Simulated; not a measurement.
SnI4 — I-127 nuclear quadrupole resonance

Cell: a Materials Project structure (computed, not necessarily an observed phase) whose atoms were relaxed with PBE, the cell held.

Space group Pa-3 (No. 205); a = 12.6159 Å.

| site | Wyckoff | site symmetry | x | y | z |
| --- | --- | --- | --- | --- | --- |
| Sn | 8c | .3. | 0.1317 | 0.1317 | 0.1317 |
| I9 | 8c | .3. | 0.2553 | 0.2553 | 0.2553 |
| I17 | 24d | 1 | 0.0145 | 0.0020 | 0.2566 |

One atom of each set is listed.

All values are calculated (DFT, LDA, plane waves and PAW, scalar-relativistic, 420 eV cutoff, Γ-centred 3×3×3 k-points, Fermi–Dirac smearing 0.02 eV), not measured.

I-127: I = 5/2, Q = -688.2 mb (year-2017 value). Static lattice, zero field.

Question: Predict the zero-field I-127 lines of each site.

Answer: For I = 5/2 and η = 0 the lines are 3|C_Q|/20 and twice that; η pulls their ratio below 2.

```
site  atoms  V_zz (10²¹ V/m²)  C_Q (MHz)     η  line frequencies (MHz)
  I9      8              88.2      -1468  0.00            220.2, 440.3
 I17     24              85.8      -1428  0.02            214.3, 428.5
```

An axis of threefold or higher order runs through I9, so V_zz lies along it and η is zero. At I17 V_zz points along its bond to Sn (within 1°).

The largest force is 0.3 eV/Å, so the atoms aren't at the calculated equilibrium and relaxing them would move these values. Without spin–orbit coupling the gradients at and beside I can be off by some per cent, at some sites by more.

Cost: the run behind this (40 atoms in its input) needed 2.5 min on 4 threads of Arm Neoverse V1, with a peak memory of 6.2 GiB. The command was `dft run input.yaml --threads 4 --pin off --max-ram 8192MiB --backend cpu --events-out ev --progress --plain --runs-dir out`. The host was shared, so the time is rough. The program was a development build.
